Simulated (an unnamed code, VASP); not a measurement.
# Two plane-wave programs on Ni

```xyz
2
Lattice="1.2188 0.7037 3.9997 -1.2188 0.7037 3.9997 0.0000 -1.4074 3.9997" Properties=species:S:1:pos:R:3 pbc="T T T"
Ni    0.0000    0.0000    2.9998
Ni    0.0000    0.0000    8.9992
```

Alike in both runs: functional PBEsol; k mesh 6 × 6 × 6; occupations gaussian, width 0.1 eV; no spin polarisation.

The unnamed code relaxed the structure, and its values are those at the end. VASP's run is a single point on that final structure, the one shown.

```csv
,VASP,unnamed code
version,VASP 6.6.1,unnamed code
potentials or method,"VASP PAW PBE potentials, release 64 (Ni)","scalar-relativistic, plane waves, PAW"
plane-wave cutoff (eV),520,420
valence electrons in the cell,20,36
```

|  | VASP | unnamed code | unnamed code less VASP |
| --- | --- | --- | --- |
| gap on the k mesh at the Fermi level (eV) | none | none | - |
| pressure (GPa) | 0.0 | 0.0 | 0.00 |

A gap of «none» marks a metal or a gap that the smearing closes. With one functional, cell and mesh, what is left measures potentials, basis and numerics. The two sets of potentials don't hold the same shells in valence.

Caveats: the k mesh is coarse (spacing up to 0.50 Å⁻¹), so the values aren't converged; the PAW data sets were made with another functional, which shifts forces and pressure a little (VASP); the run has no spin polarisation. Spin polarisation is off, so any magnetic state and its effect on volume and gap are missing.
